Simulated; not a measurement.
# CuCl2: one crystal by all-electron and frozen-core methods, part 2 of 2

The same cell of CuCl2 is computed with full-potential LAPW, PAW on the default files and datasets made for this crystal, to set the results side by side. The cell is first relaxed from a guess with PAW; it needn't be the stable phase of this composition.

DFT PBE; a cell built from a prototype (fluorite type), not taken from measurement. «Crystal datasets» are all-electron PAW datasets made for this crystal. The steps go on from the part before.

### 3 Full-potential LAPW

The input, input.yaml:

```yaml
crystal:
  lattice:
    - [0.0, 3.0913396959, 3.0913396959]
    - [3.0913396959, 0.0, 3.0913396959]
    - [3.0913396959, 3.0913396959, 0.0]
  atoms:
    - { symbol: Cu, position: [0.0, 0.0, 0.0] }
    - { symbol: Cl, position: [0.25, 0.25, 0.25] }
    - { symbol: Cl, position: [0.75, 0.75, 0.75] }
kpoints:
  mp_grid: { grid: [11, 11, 11] }
  band_path:
    path:
      - [0.0, 0.0, 0.0]
      - [0.5, 0.0, 0.5]
      - [0.625, 0.25, 0.625]
      - [0.375, 0.375, 0.75]
      - [0.0, 0.0, 0.0]
      - [0.5, 0.5, 0.5]
      - [0.5, 0.25, 0.75]
      - [0.5, 0.0, 0.5]
    npoints: 14
scf:
  occupations: { method: fermi_dirac, width: 0.03 }
hamiltonian:
  xc: pbe
  pseudopotentials: { kind: all_electron, lapw: { basis_error: 0.0005 } }
output:
  forces: true
  stress: true
  eigenvalues: true
  fatbands: true
  populations: true
  dos: { projected: true, de: 0.2, e_range: [-14, 8] }
```

Started as:

```console
dft run input.yaml --threads 1 --pin off --max-ram 3072MiB --backend cpu --events-out ev --progress --plain --runs-dir out
```

What it wrote:

```text
Cu: projections on atomic orbitals take those of the free atom 1s2 2s2 2p6 3s2 3p6 3d10 4s1, of charge +0.00 (hamiltonian.pseudopotentials.projection_atoms)
Cl: projections on atomic orbitals take those of the free atom 1s2 2s2 2p6 3s2 3p5, of charge +0.00 (hamiltonian.pseudopotentials.projection_atoms)
LAPW: plane waves up to 7.848 Å⁻¹, error target 5.0e-4 eV per atom; small_component_spin mean_spin; Cl in spheres of 1.224 Å, 15 of its electrons in bands, Dirac shells []; Cu in spheres of 1.453 Å, 19 of its electrons in bands, Dirac shells []
Engine: dft
Pseudopotentials: kind: all_electron
Pseudopotential: Cu, LAPW, valence charge 19, Koelling and Harmon's equation, gaussian nucleus
Pseudopotential: Cl, LAPW, valence charge 15, Koelling and Harmon's equation, gaussian nucleus
Functional definition: PBE
  parameter kappa = 0.804
  parameter beta = 0.06672455060314922
  exchange = pbe_x(kappa = kappa, mu = beta*pi^2/3)
  correlation = pbe_c(beta = beta)
Crystal: 3 atoms, lattice volume = 59.084 Å³
Basis set: ecut = 234.63463902131392 eV, 531 PW (Γ), exchange–correlation at level 2
Bands: 30, of which v1, the nominal top of the filled ones, is band 25 counted from 1 (24 counted from 0)
Symmetry: 48 space group operations
Space group: Fm-3m (ITA 225), of the structure as read, at distance tolerance 3.9e-5 Å
k-points: 56 of 1331
Non-local potential: Cu, projectors of the file, none
Non-local potential: Cl, projectors of the file, none
Initial density: superposition of atomic densities (chi_scale 0.1, normalization cell, long waves kept (reshape's long-wave potential 0.00 eV rms))
Initial wavefunctions: plane waves of lowest kinetic energy (no species holds an atomic orbital)
Functional: x = pbe(κ = 0.804, μ = 0.2195149727645171), c = pbe(β = 0.06672455060314922)
iter 1 solved again at ethr=6.22e-3 eV; its pass at ethr=1.00e-1 eV (dr2=3.05e0 eV) is discarded
SCF iter   1: F=—  HF=-70152.346029 eV  |F-HF|=—  |Δ(HF+E_count)|=         —  Δρ=5.15e-2  dr2=3.05e0  ethr=6.22e-3  ⟨swp⟩=2.0  Hψ=11024  notcnv=0
preconditioner: auto → LDOS  [metal: Δε(μ)=0.002 eV  Ē_g=10.787 eV  σ=0.030 eV  W_gap=0.02  n_scr=14 (ndim 8)  ℏωp=24.2 eV  f_vac=0.104  D(μ)=14.68/eV (n_scr^D=306)  β→1.0]
SCF iter   2: F=—  HF=-70151.600449 eV  |F-HF|=—  |Δ(HF+E_count)|=   7.46e-1  Δρ=4.20e-2  dr2=2.10e0  ethr=6.22e-3  ⟨swp⟩=2.0  Hψ=4826  notcnv=0
SCF iter   3: F=—  HF=-70150.685781 eV  |F-HF|=—  |Δ(HF+E_count)|=   9.15e-1  Δρ=1.97e-2  dr2=4.77e-1  ethr=4.29e-3  ⟨swp⟩=2.0  Hψ=4903  notcnv=0
iter 4 solved again at ethr=6.97e-5 eV; its pass at ethr=9.73e-4 eV (dr2=3.41e-2 eV) is discarded
SCF iter   4: F=—  HF=-70150.465958 eV  |F-HF|=—  |Δ(HF+E_count)|=   2.20e-1  Δρ=6.15e-3  dr2=3.42e-2  ethr=6.97e-5  ⟨swp⟩=2.0  Hψ=8592  notcnv=0
SCF iter   5: F=—  HF=-70150.442534 eV  |F-HF|=—  |Δ(HF+E_count)|=         —  Δρ=2.51e-3  dr2=5.76e-3  ethr=6.97e-5  ⟨swp⟩=2.0  Hψ=5147  notcnv=0
the basis was enlarged: its passes take 261.3 KiB over the memory plan, 1 of 1 planned eigensolver slots
SCF iter   6: F=—  HF=-70150.442008 eV  |F-HF|=—  |Δ(HF+E_count)|=   5.27e-4  Δρ=9.95e-4  dr2=1.19e-3  ethr=1.18e-5  ⟨swp⟩=2.0  Hψ=5065  notcnv=0
SCF iter   7: F=—  HF=-70150.441549 eV  |F-HF|=—  |Δ(HF+E_count)|=   4.58e-4  Δρ=2.75e-4  dr2=9.44e-5  ethr=2.42e-6  ⟨swp⟩=2.0  Hψ=4870  notcnv=0
SCF iter   8: F=—  HF=-70150.441513 eV  |F-HF|=—  |Δ(HF+E_count)|=   3.63e-5  Δρ=1.75e-5  dr2=1.95e-7  ethr=1.93e-7  ⟨swp⟩=2.0  Hψ=4870  notcnv=0
SCF iter   9: F=—  HF=-70150.441513 eV  |F-HF|=—  |Δ(HF+E_count)|=   2.10e-7  Δρ=7.42e-6  dr2=4.51e-8  ethr=3.98e-10  ⟨swp⟩=3.0  Hψ=5073  notcnv=0
SCF iter  10: F=-70150.441513 eV  HF=-70150.441513 eV  |F-HF|=4.66e-10  |Δ(HF+E_count)|=   2.63e-8  Δρ=5.35e-7  dr2=1.50e-10  ethr=9.20e-11  ⟨swp⟩=2.0  Hψ=4870  notcnv=0
SCF 1 converged in 10 iterations: F = -70150.441513 eV  dr2 = 1.50e-10
NSCF: frozen V_eff on 99 k-points
SCF converged after 10 iterations
Free energy (F): -70150.441513 eV
Harris-Foulkes:  -70150.441513 eV  (|F-HF|=4.66e-10)
Internal energy: -70150.426580 eV  (E = F + TS)
E sigma→0 (E₀):  -70150.434047 eV
Entropy (-TS):   -0.014933 eV (-4.978 meV/atom)
Fermi energy:    6.004045 eV
--- Per-component energies (eV) ---
  E_band       = -3634.236698
  E_kinetic    = 71053.523397
  E_xc         = -3373.564206
  E_electrostatic = -137830.385772  (all electrons and nuclei)
  E_smearing   = -0.014933  (= −TS)
  E_closure    = 0.000000  (closes the sum)
  E_atoms      = -70142.985552  (free atoms, spherical and without spin; not in F)
  Σ components = -70150.441513   (vs F -70150.441513, Δ=0.00e0)
  Basis errors (estimates in eV, not in F): energy 2.2e-4 per atom: plane waves 1.9e-4 (1.0e-4 summed), levels above the bands 4.5e-137, relativity 4.5e-8, radial functions 3.1e-5, core shells 8.4e-13; eigenvalues (radial functions only) 3.7e-6; not estimated: angular momenta, meshes, grids; target (lapw.basis_error) 5.0e-4; muffin-tin radii Cl 1.224 Å, Cu 1.453 Å
--- Forces (eV/Å), atoms counted from 1 ---
  atom   1  Cu    -0.00000000     0.00000000    -0.00000000
  atom   2  Cl     0.00000000     0.00000000     0.00000000
  atom   3  Cl     0.00000000    -0.00000000    -0.00000000
  max |Σ_I F_I| component: 2.89e-18 eV/Å
--- Stress (GPa, compression-positive) ---
       -0.023096       0.000000       0.000000
        0.000000      -0.023096       0.000000
        0.000000       0.000000      -0.023096
  P = ⅓ Tr σ = -0.0231 GPa (-0.231 kbar)
--- Band table (eV; the first three rows and the last of 56) ---
  k-point 0: bands = ["-239.5088", "-239.5088", "-178.4265", "-178.4265", "-178.4265", "-178.4265", "-178.4265", "-178.4265", "-105.1589", "-62.5612", "-62.5612", "-62.5612", "-9.3854", "-7.2358", "2.1570", "2.1570", "2.1570", "4.7083", "4.7083", "4.8880", "4.8880", "4.8880", "5.7251", "5.7251", "5.7251", "8.7934", "11.9917", "11.9917", "11.9917", "15.2633"]
  k-point 1: bands = ["-239.5088", "-239.5088", "-178.4265", "-178.4265", "-178.4265", "-178.4265", "-178.4265", "-178.4265", "-105.1589", "-62.5612", "-62.5612", "-62.5612", "-9.3428", "-7.2821", "2.1874", "2.1874", "2.2136", "4.5690", "4.5690", "4.5925", "4.9310", "4.9310", "5.7053", "5.7276", "5.7276", "9.0749", "12.0583", "12.1370", "12.1370", "15.4138"]
  k-point 2: bands = ["-239.5088", "-239.5088", "-178.4265", "-178.4265", "-178.4265", "-178.4265", "-178.4265", "-178.4265", "-105.1589", "-62.5613", "-62.5612", "-62.5612", "-9.2185", "-7.4156", "2.2775", "2.2775", "2.3627", "4.0081", "4.3039", "4.3039", "4.9289", "4.9289", "5.5605", "5.7395", "5.7395", "9.6863", "12.3520", "12.5551", "12.5551", "15.8433"]
  k-point 55: bands = ["-239.5088", "-239.5088", "-178.4265", "-178.4265", "-178.4265", "-178.4265", "-178.4265", "-178.4265", "-105.1589", "-62.5613", "-62.5613", "-62.5613", "-8.2875", "-8.2232", "0.8845", "1.4457", "2.9659", "3.3279", "4.1060", "4.7913", "4.8845", "5.0914", "5.1394", "5.7150", "6.3500", "10.4181", "13.6575", "14.8948", "15.1726", "17.0361"]
--- Löwdin populations: 3 sites ---
  site symbol       q [e]
     0     Cu     28.1568
     1     Cl     17.3538
     2     Cl     17.3538
  spilling = 0.002152 (of n_electrons = 63.000000)
```

It took 34 s on 1 thread of Intel Xeon Platinum 8488C (Sapphire Rapids), shared host.

In short: pressure -0.02 GPa; no gap.

At the corners of the path (eV, zero at the Fermi level):

```tsv
point	band 21	band 22	band 23	band 24	band 25	band 26	band 27
Γ	-1.12	-1.12	-0.28	-0.28	-0.28	2.79	5.99
X	-1.21	-1.11	-0.14	0.24	0.24	3.56	7.32
U	-1.18	-0.99	-0.77	0.03	0.04	4.22	8.37
K	-1.18	-0.99	-0.77	0.03	0.04	4.22	8.37
Γ	-1.12	-1.12	-0.28	-0.28	-0.28	2.79	5.99
L	-1.26	-1.26	-1.10	-0.21	-0.21	4.98	8.35
W	-1.11	-0.86	-0.86	-0.32	0.39	4.42	7.57
X	-1.21	-1.11	-0.14	0.24	0.24	3.56	7.32
```

### 4 PAW on the default files

input.yaml, as its differences from that of step 3:

```diff
@@ -26,3 +26,3 @@
   xc: pbe
-  pseudopotentials: { kind: all_electron, lapw: { basis_error: 0.0005 } }
+  pseudopotentials: { kind: paw }
 output:
@@ -31,4 +31,9 @@
   eigenvalues: true
-  fatbands: true
+  efg: { contact_densities: true }
   populations: true
+  bader: true
   dos: { projected: true, de: 0.2, e_range: [-14, 8] }
+  write_density: true
+  write_potential: true
+  elf: true
+  volumetric_format: npy
```

Started as:

```console
dft run input.yaml --threads 1 --pin off --max-ram 3072MiB --backend cpu --events-out ev --progress --plain --runs-dir out
```

What it wrote, shortened:

```text
[...]
[... 4 set-up lines as earlier in the session ...]
[...]
Crystal: 3 atoms, lattice volume = 59.084 Å³
Basis set: ecut = 420 eV, 1139 PW (Γ), exchange–correlation on 60×60×60 points (8 copies of the dense FFT grid, shifted against one another)
Bands: 21, of which v1, the nominal top of the filled ones, is band 17 counted from 1 (16 counted from 0)
[... 2 set-up lines as earlier in the session ...]
k-points: 56 of 1331
[...]
SCF iter   1: F=—  HF=-8784.253516 eV  |F-HF|=—  |Δ(HF+E_count)|=         —  Δρ=7.39e-3  dr2=2.57e-2  ethr=1.77e-3  ⟨swp⟩=5.6  Hψ=4992  notcnv=0
[...]
  atom   2  Cl V_zz =    +0.000000   η = 0.0000   by run symmetry: forbidden
            electrostatic potential = -1775.154732 V   contact ρ = 24100.169854 e/Å³
  atom   3  Cl V_zz =    +0.000000   η = 0.0000   by run symmetry: forbidden
            electrostatic potential = -1775.154732 V   contact ρ = 24100.169854 e/Å³
--- Band table (eV; the first three rows and the last of 56) ---
  k-point 0: bands = ["-105.6151", "-63.0167", "-63.0167", "-63.0167", "-9.8420", "-7.6916", "1.7013", "1.7013", "1.7013", "4.2520", "4.2520", "4.4320", "4.4320", "4.4320", "5.2688", "5.2688", "5.2688", "8.3363", "11.5336", "11.5336", "11.5336"]
[...]
--- Löwdin populations: 3 sites ---
  site symbol       q [e]
     0     Cu     18.1559
     1     Cl      7.3536
     2     Cl      7.3536
  spilling = 0.004151 (of n_electrons = 33.000000)
--- Bader charges: 3 sites ---
  site symbol  charge [e]  shift [e]
     0     Cu      0.8721     0.0023
     1     Cl     -0.4361     0.0011
     2     Cl     -0.4360     0.0011
  estimated error of the sums over rays = 5.6e-4 e
```

It took 22 s on 1 thread of Intel Xeon Platinum 8488C (Sapphire Rapids), shared host.

Result: pressure -0.02 GPa; no gap.

```tsv
atom	Bader charge (e)	basin volume (Å³)
Cu1	+0.87	12.58
Cl2	-0.44	23.15
```

The fields are shown in the conventional cell of this run's space group, carried over from its grid by interpolation.

Density in a lattice plane of the grid's cell (edges 6.18 and 6.18 Å, at 0.250 of the third edge), which holds Cl.

Ten even steps from '0' (0.00 e/Å³) to '9' (1.66 e/Å³):
```
000011111000000011111000
000123432100000123432100
001368986310001368986310
012598689521012598689521
012694049621012694049621
012598689521012598689521
001368986310001368986310
000123432100000123432100
000011111000000011111000
000000000000000000000000
000011111000000011111000
000123432100000123432100
001368986310001368986310
012598689521012598689521
012694049621012694049621
012598689521012598689521
001368986310001368986310
000123432100000123432100
000011111000000011111000
000000000000000000000000
```
Columns run along the first of these edges and rows up along the second, over one cell in 24 and 20 even steps from the bottom left corner. Atoms in the plane (fractional): Cl at (0.25, 0.25), Cl at (0.75, 0.75), Cl at (0.25, 0.75), Cl at (0.75, 0.25).

ELF in the same plane.

Ten even steps from ' ' (0.05) to '@' (0.86):
```
      ::--======--::          ::--======--::    
    --**%%@@@@@@%%**--      --**%%@@@@@@%%**--  
  ::**@@@@@@@@@@@@@@**..  ::**@@@@@@@@@@@@@@**::
  ::##@@@@##**##@@@@##::  ::##@@@@##**##@@@@##::
  --%%@@@@++..++@@@@%%--  --%%@@@@++..++@@@@%%--
  ::##@@@@##**##@@@@##::  ::##@@@@##**##@@@@##::
  ::**@@@@@@@@@@@@@@**::  ..**@@@@@@@@@@@@@@**::
    --**%%@@@@@@%%**--      --**%%@@@@@@%%**--  
      ::--======--::          ::--======--::    
                                                
      ::--======--::          ::--======--::    
    --**%%@@@@@@%%**--      --**%%@@@@@@%%**--  
  ::**@@@@@@@@@@@@@@**::  ::**@@@@@@@@@@@@@@**..
  ::##@@@@##**##@@@@##::  ::##@@@@##**##@@@@##::
  --%%@@@@++..++@@@@%%--  --%%@@@@++..++@@@@%%--
  ::##@@@@##**##@@@@##::  ::##@@@@##**##@@@@##::
  ..**@@@@@@@@@@@@@@**::  ::**@@@@@@@@@@@@@@**::
    --**%%@@@@@@%%**--      --**%%@@@@@@%%**--  
      ::--======--::          ::--======--::    
                                                
```
Columns run along the first of these edges and rows up along the second, over one cell in 24 and 20 even steps from the bottom left corner. Atoms in the plane (fractional): Cl at (0.25, 0.25), Cl at (0.75, 0.75), Cl at (0.25, 0.75), Cl at (0.75, 0.25).

Both are smooth fields of the valence electrons: close to the nuclei they are not physical.

The highest ELF values outside the cores: 0.88 in the shell around Cl, 0.8 Å from Cl.

### 5 Datasets made for this crystal

input.yaml, as its differences from that of step 4:

```diff
@@ -21,3 +21,3 @@
       - [0.5, 0.0, 0.5]
-    npoints: 14
+    npoints: 8
 scf:
@@ -26,3 +26,3 @@
   xc: pbe
-  pseudopotentials: { kind: paw }
+  pseudopotentials: { kind: all_electron, datasets: crystal }
 output:
@@ -32,8 +32 @@
   efg: { contact_densities: true }
-  populations: true
-  bader: true
-  dos: { projected: true, de: 0.2, e_range: [-14, 8] }
-  write_density: true
-  write_potential: true
-  elf: true
-  volumetric_format: npy
```

Started as:

```console
dft run input.yaml --threads 1 --pin off --max-ram 3072MiB --backend cpu --events-out ev --progress --plain --runs-dir out
```

What it wrote, shortened:

```text
[...]
[... 1 set-up line as earlier in the session ...]
Pseudopotential: Cu, paw, valence charge 19, recommended cutoff 240 eV (normal), Koelling and Harmon's equation, gaussian nucleus
Pseudopotential: Cl, paw, valence charge 7, recommended cutoff 240 eV (normal), Koelling and Harmon's equation, gaussian nucleus
[... 1 set-up line as earlier in the session ...]
[...]
Crystal: 3 atoms, lattice volume = 59.084 Å³
Basis set: ecut = 240 eV, 531 PW (Γ), exchange–correlation on 48×48×48 points (8 copies of the dense FFT grid, shifted against one another)
Bands: 17, of which v1, the nominal top of the filled ones, is band 13 counted from 1 (12 counted from 0)
[... 2 set-up lines as earlier in the session ...]
k-points: 56 of 1331
[...]
       -0.022911       0.000000       0.000000
       -0.000000      -0.022911       0.000000
        0.000000      -0.000000      -0.022911
  P = ⅓ Tr σ = -0.0229 GPa (-0.229 kbar)
  It holds what live shells' own plane waves past their cutoff add
--- PAW observables at the nuclei: V_zz in 10²¹ V/m², potentials from the cell's mean, atoms counted from 1 ---
  atom   1  Cu V_zz =    -0.000000   η = 0.0000   by run symmetry: forbidden
            electrostatic potential = -3752.270180 V   contact ρ = 147603.732990 e/Å³
  atom   2  Cl V_zz =    +0.000000   η = 0.0000   by run symmetry: forbidden
            electrostatic potential = -1775.106848 V   contact ρ = 24125.018489 e/Å³
  atom   3  Cl V_zz =    -0.000000   η = 0.0000   by run symmetry: forbidden
            electrostatic potential = -1775.106848 V   contact ρ = 24125.018489 e/Å³
--- Band table (eV; the first three rows and the last of 56) ---
  k-point 0: bands = ["-9.3853", "-7.2357", "2.1570", "2.1570", "2.1570", "4.7081", "4.7081", "4.8880", "4.8880", "4.8880", "5.7251", "5.7251", "5.7251", "8.7936", "11.9917"]
[...]
```

It took 17 s on 1 thread of Intel Xeon Platinum 8488C (Sapphire Rapids), shared host.

In short: pressure -0.02 GPa; no gap.

```tsv
atom	contact density (e/Å³)
Cu1	147603.7
Cl2	24125.02
```

### 6 The methods compared

| method | pressure (GPa) | SCF cycles, all passes |
| --- | --- | --- |
| LAPW | -0.02 | 10 |
| PAW | -0.02 | 7 |
| crystal datasets | -0.02 | 14 |

### 7 Outcome

The summary covers parts 1 to 2.

| quantity | value |
| --- | --- |
| pressure | LAPW -0.02, PAW -0.02, crystal datasets -0.02 GPa |
| gap (LAPW) | none |
| Bader charges (PAW) | Cu1 +0.87, Cl2 -0.44 e |
| highest ELF (PAW) | 0.88, 0.80 Å from Cl |

The pressure is within half a GPa of zero, so the volume is close to equilibrium at this level. With 49 electrons in the bands of a cell, and no spin, a band must be partly filled: it is a metal at this level. Cl 3p carries the largest share, 54 %, of the projected states within 0.3 eV of the Fermi level. The projection holds only the free atom's occupied shells (Cu 4s, Cu 3d, Cl 3p in this range). PAW lies less than 0.01 GPa from LAPW in pressure. The price, with the outputs that each input asks for: 34 s for LAPW against 22 s for PAW, about 1.5 to one. CuCl2 has an odd count of electrons, so a run without spin can force a false metal and spoil its energy. No U acts on the open 3d shell, so the metal found here may be the functional's error.
